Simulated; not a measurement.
## Forms of Sn₂TeO₃: one energy to predict

These are results of DFT PBE, scalar-relativistic, plane waves, PAW, not measurements. All cells share a 420 eV cutoff and Γ-centred k meshes spaced at most about 0.3 Å⁻¹ (about 0.25 or finer for metals, 2π included). No spin polarisation.

These are static total energies at zero pressure. Rows are sorted by volume; energies count from the lowest form computed. Coordination counts O or Te atoms around Sn (for each partner element, those within 1.25 times its shortest distance or 1.15 times the sum of covalent radii, where it is the nearest in units of that sum or under 1.3; a plus sign parts groups by distance over the sum of covalent radii).

```csv
row,form,source,atoms,coordination,V (Å³/atom),gap on mesh (eV),ΔE (meV/atom)
1,P6/mmm,invented,6,Sn 9,15.5,0,103
2,P6mm,invented,6,Sn 3,18.0,0,?
3,P-4m2,invented,6,Sn 1+4,18.2,0,0
4,P4/mmm,invented,6,Sn 4+4,19.7,0,336
5,P4/mmm,invented,6,Sn 2+2,27.8,0,334
```

The cell of row 2:

```
Sn Te O
1.0
     6.30167    0.00000    0.00000
    -3.15083    5.45740    0.00000
     0.00000    0.00000    3.14466
Sn Te O
2 1 3
Direct
  0.66667 0.33333 0.42835
  0.33333 0.66667 0.42835
  0.00000 0.00000 0.07769
  0.00000 0.50000 0.07854
  0.50000 0.00000 0.07854
  0.50000 0.50000 0.07854
```

**Question.** How far above the lowest form does the open row lie?

**Answer.** 157 meV/atom, which puts it above row 1 and below row 5. Counting O or Te atoms around Sn, row 2 has Sn 3 and the lowest form (row 3) has Sn 1+4.

An observed structure of this formula, if there is one, may be missing.

Weakly bound directions are ill-defined at this level, which has no dispersion term (P-4m2, P4/mmm at 19.7 Å³/atom), and this can change margins and order among such cells. Spin–orbit coupling, which can matter for Te, is left out. The zero gap of P4/mmm at 27.8 Å³/atom may come from the functional, which often closes small gaps. Cells relaxed within their symmetry can be saddle points. Some candidate types were left out of the draw beforehand, so a known form may be missing.
